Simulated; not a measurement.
# Structure optimisation: magnesium, A15

The calculation used DFT, BLYP, plane waves (420 eV) with PAW, scalar-relativistic. (PAW data from PBE, frozen cores regenerated.)

k-point mesh 5×5×5, Fermi-Dirac smearing 0.1 eV, no spin polarisation. Cell and atoms relax.

Starting structure:

```cif
data_structure
_symmetry_space_group_name_H-M 'P 1'
_symmetry_Int_Tables_number 1
_cell_length_a 5.7072
_cell_length_b 5.7072
_cell_length_c 5.7072
_cell_angle_alpha 90.000
_cell_angle_beta 90.000
_cell_angle_gamma 90.000
_cell_volume 185.90
loop_
_atom_site_label
_atom_site_type_symbol
_atom_site_fract_x
_atom_site_fract_y
_atom_site_fract_z
_atom_site_occupancy
Mg1 Mg 0.00000 0.00000 0.00000 1
Mg2 Mg 0.50000 0.50000 0.50000 1
Mg3 Mg 0.25000 0.00000 0.50000 1
Mg4 Mg 0.75000 0.00000 0.50000 1
Mg5 Mg 0.50000 0.25000 0.00000 1
Mg6 Mg 0.50000 0.75000 0.00000 1
Mg7 Mg 0.00000 0.50000 0.25000 1
Mg8 Mg 0.00000 0.50000 0.75000 1
```

**Question.** The pressure at the start is 1.2 GPa. By how much does the volume change?

**Answer.** From 23.24 to 24.09 Å³ per atom, 3.7 %. The final cell has a = 5.777 Å.

**Question.** How much energy does the relaxation gain?

**Answer.** 3.0 meV per atom.

Path of the relaxation (the plane waves are chosen anew near the end, which can shift the energy a little):

| step | E − E(final) (meV/atom) | V (Å³/atom) | P (GPa) | max force (eV/Å) |
| --- | --- | --- | --- | --- |
| 0 | 3.02 | 23.237 | 1.15 | 0.000 |
| 1 | 0.10 | 23.957 | 0.18 | 0.000 |
| 2 | 0.02 | 24.094 | 0.01 | 0.000 |
| 3 | 0.00 | 24.094 | 0.01 | 0.000 |

The BLYP relaxation behind this (8 atoms in its input) took 4.9 s of wall time on 4 threads of Arm Neoverse V2, with a peak memory of 0.5 GiB. The command was `dft run input.yaml --threads 4 --pin off --max-ram 8192MiB --backend cpu --events-out ev --progress --plain --runs-dir out`. The host was shared with other jobs. The program was a development build.
